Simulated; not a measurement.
**A trial form of AlGaN2**

Computed with DFT PBE, scalar-relativistic, plane waves, PAW. Cutoff 420 eV, Gaussian smearing, Γ-centred meshes. Cell and atoms relax first on a coarse mesh, the cell is then made exact in the group found at 0.06 to 0.08 Å, and last on a converged mesh; the steps can't lower the symmetry of their start. No spin polarisation.

The guess for AlGaN2 was proposed by analogy with related compounds (Pna2_1, No. 33). Its size is a guess.

```
Al Ga N
1.0
     5.58313    0.00000    0.00000
     0.00000    6.44207    0.00000
     0.00000    0.00000    5.20478
Al Ga N
4 4 8
Direct
  0.08300 0.12500 0.00000
  0.58300 0.37500 0.00000
  0.41700 0.62500 0.50000
  0.91700 0.87500 0.50000
  0.08300 0.62500 0.00000
  0.91700 0.37500 0.50000
  0.41700 0.12500 0.50000
  0.58300 0.87500 0.00000
  0.41000 0.13000 0.88500
  0.92500 0.88000 0.87500
  0.91000 0.37000 0.88500
  0.42500 0.62000 0.87500
  0.09000 0.63000 0.38500
  0.57500 0.38000 0.37500
  0.59000 0.87000 0.38500
  0.07500 0.12000 0.37500
```

Formation energies are uncorrected and refer to the elements' standard structures at the same level (N₂ as a molecule).

Task: Where does the relaxation end?

Result: The symmetry stays Pna2_1 (No. 33). The volume per atom shrinks by 4.3 %, from 11.7 to 11.2 Å³. The shortest distance goes from 1.92 Å (Al–N) to 1.90 Å (Al–N). Conventional cell: a = 5.495 Å, b = 6.340 Å, c = 5.142 Å. Al is surrounded by 4 N at 1.90–1.91 Å; Ga is surrounded by 4 N at 1.97–1.98 Å; around N on its first site lie 2 Al at 1.90 Å and 2 Ga at 1.97–1.98 Å; N on its second site is surrounded by 2 Al at 1.90–1.91 Å and 2 Ga at 1.97 Å.

```
CELL_PARAMETERS angstrom
5.49463 0.00000 0.00000
0.00000 6.33993 0.00000
0.00000 0.00000 5.14152
ATOMIC_POSITIONS crystal
Al 0.08214 0.12512 0.00072
Al 0.58214 0.37488 0.00072
Al 0.41786 0.62512 0.50072
Al 0.91786 0.87488 0.50072
Ga 0.08491 0.62477 0.00107
Ga 0.91509 0.37523 0.50107
Ga 0.41509 0.12477 0.50107
Ga 0.58491 0.87523 0.00107
N 0.41130 0.13101 0.88628
N 0.92219 0.88088 0.87193
N 0.91130 0.36899 0.88628
N 0.42219 0.61912 0.87193
N 0.08870 0.63101 0.38628
N 0.57781 0.38088 0.37193
N 0.58870 0.86899 0.38628
N 0.07781 0.11912 0.37193
```

Task: How does it come out in energy, and is it a metal?

Result: The energy over the elements is −0.903 eV/atom. The gap on the 4×4×6 mesh of the 16-atom cell is 2.86 eV.

Whether it is stable depends on the other phases of the system, which aren't compared here.

The last run used Gaussian smearing of 0.02 eV. Kohn–Sham gaps at this level usually fall short of measured ones. A later test with randomly moved atoms came back to the same energy, though modes that don't fit the test's cell weren't probed.

Of two of the runs behind this (PBE cell relaxation; inputs of 16 atoms), the shorter needed 59 s of wall time and the longer 5.3 min, on one thread of Intel Xeon at 2.5 GHz (Skylake/Cascade Lake). Launch command: `dft run input.yaml --threads 1 --pin off --max-ram 2560MiB --backend cpu --events-out ev --progress --plain --runs-dir out`. The hosts were shared, and the program was a development build.
